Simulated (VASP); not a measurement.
Runs of VASP 6.6.1 on PdS. All rows change the cell; the cell of one of them follows. Symmetry: I4mm, No. 107, tetragonal system. Conventional cell: a = 3.573 Å, b = 3.573 Å, c = 5.053 Å, α = 90.00°, β = 90.00°, γ = 90.00°. Around Pd (site symmetry 4mm) lie 6 S at 2.48 to 2.58 Å. Around S (site symmetry 4mm) lie 6 Pd at 2.48 to 2.58 Å. Measurements of this composition are mostly on another form, of space group No. 84.

```csv
task,cell,gap on the mesh (eV),pressure (GPa)
electric field gradients,"atom 2 (S) moved by [0.0, 0.0, 0.05] A, PAW files",none,0.1
electric field gradients,"xy shear strain of -4 %, crystal datasets",none,-0.1
single point,z stretched by +1.5 % at fixed volume,none,(a)
electric field gradients,"xy shear strain of -4 %, PAW files",none,-0.1
```

Alike in all rows: level PBE; potentials or basis VASP PAW PBE potentials, release 64 (Pd, S); no spin polarisation; k mesh 12 × 12 × 12; cutoff (eV) 520; smearing fermi-dirac 0.08 eV.

**Question.** Estimate the missing entries.

**Answer.** (a) 0.0.

A k mesh can miss the band edges, and the runs leave out spin-orbit coupling on Pd.

A gap of «none» marks a metal or a gap under the smearing width.

Time and hardware: 4 timed runs behind this (inputs of 2 atoms) needed 46 s to 1.7 min of wall time each, on one MPI rank of Intel Xeon Platinum 8488C (Sapphire Rapids). For example: PBE single point, 46 s. Launch command: `mpirun -np 1 vasp_std > vasp.out`. The hosts were shared, so the times are rough.
